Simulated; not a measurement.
Two states of AlSe2

```xyz
6
Lattice="0.0175 5.9666 0.0645 6.0918 0.0175 0.0199 3.0361 2.9321 -5.3287" Properties=species:S:1:pos:R:3 pbc="T T T"
Se    4.8451    4.4388   -3.9549
Se    1.5621    4.3959   -1.3997
Se    7.6770    7.3304   -3.8607
Se    4.5819    1.6144   -1.5389
Al    3.1185    5.7850   -2.7646
Al    2.9939    2.6207   -0.1957
```

The numbers come from plane-wave PAW DFT: PBE, 420 eV, 4×4×4 (shifted by 0.5, 0, 0 steps) k points, cold occupations (width 0.1472 eV). Nothing was relaxed. The cell carries a charge of +2 e on a uniform background.

State A: Se2 down, Se3 up, Se4 down (collinear spin). State B: no moments (collinear spin).

**Question.** Which state is lower, and how do they differ?

**Answer.** State A is lower by 44.1 meV an atom at zero smearing; in free energy at this smearing B lies +42.7 meV an atom from A.

```csv
state,free energy (meV/atom),largest moment in a small sphere (μB),net moment (μB/cell),gap on mesh (eV),pressure (GPa),largest force (eV/Å)
A,0.0,0.53,0.11,metal,n/a,2.01
B,42.7,0.00,0.00,metal,n/a,1.98
```

Origin: a cell with a point defect, so it need not be a known compound. Caveats: atoms or cell far from equilibrium; charged cell with a uniform background; the input typed no starting moments.

Of two timed runs behind this (inputs of 6 atoms), the shorter took 1.7 min of wall time and the longer 2.5 min, on one thread (processor not recorded). The program was a development build.
